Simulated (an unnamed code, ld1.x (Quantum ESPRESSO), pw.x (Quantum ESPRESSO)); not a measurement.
# Equation-of-state test of one PAW potential (caesium (Cs))

```
Element                 : caesium (Cs)
Generator               : ld1.x (Quantum ESPRESSO) 7.5
Type                    : PAW
Functional              : PBE
Relativity              : scalar-relativistic
Frozen core             : [Kr] 4d10
Valence charge          : 9
Reference configuration : 5s2 5p6 5d0 6s1 6p0
Partial waves           : 5s (bound): rcut 2.70, rcutus 3.20 bohr; 6s (bound): rcut 2.70, rcutus 3.20 bohr; 5p (bound): rcut 3.15, rcutus 4.15 bohr; 6p (bound, empty): rcut 3.15, rcutus 4.15 bohr; 5d (bound, empty): rcut 3.50, rcutus 4.60 bohr; 5d channel at 0.45 Ry: rcut 3.50, rcutus 4.60 bohr
Local potential         : all-electron potential smoothed inside 3.15 bohr (lloc = -2)
Core correction         : Bessel-smoothed model core inside 3.20 bohr
Augmentation charge     : BESSEL, radius 2.60 bohr
```

Crystal test: sc Cs in pw.x 7.5, no spin, 8³ k-points, Fermi–Dirac smearing 0.01 Ry, cutoffs 40/320 Ry. The reference is all-electron LAPW (unnamed code) with the same functional, mesh and smearing; V0 and B0 come from Birch–Murnaghan fits to the pressures at five volumes. Errors are pseudo minus all-electron; Δ is the rms difference of the E(V) curves that follow from these fits, minima aligned, over ±6 % about the mean V0. Mesh and smearing are coarse, so the numbers serve the comparison and aren't converged zero-temperature values; the lattice is a test structure that the element need not adopt.

| V (Å³/atom) | P all-electron (GPa) | P pseudo (GPa) |
| --- | --- | --- |
| 121.191 | 0.08 | 0.06 |
| 124.380 | 0.04 | 0.02 |
| 127.569 | -0.00 | -0.02 |
| 130.758 | -0.03 | -0.05 |
| 133.947 | -0.06 | -0.08 |

All-electron: a0 = 5.034 Å (V0 = 127.56 Å³/atom), B0 = 1.4 GPa.

Pseudopotential: mean pressure error (GPa): -0.02; a0 (Å): 5.009; a0 error (%): -0.49; B0 error (%): +5.2; Δ (meV/atom): 0.6. Atomic configuration tests: test run stopped at test 6 of 7 (negative rho).

Problem. At the middle volume, how do free energy and pressure move when the wave cutoff is lowered (ecutrho held at 320 Ry)?

Solution.

| cutoff (Ry) | shift of F (meV/atom) | shift of P (GPa) |
| --- | --- | --- |
| 18 | +0.5 | +0.00 |
| 24 | +0.2 | -0.00 |
| 32 | +0.1 | +0.00 |

The run at the middle volume (35 k-points, 17 iterations) took about 40 s on one core of a shared host (Neoverse-V2, 96 threads, 742 GiB, load 36).
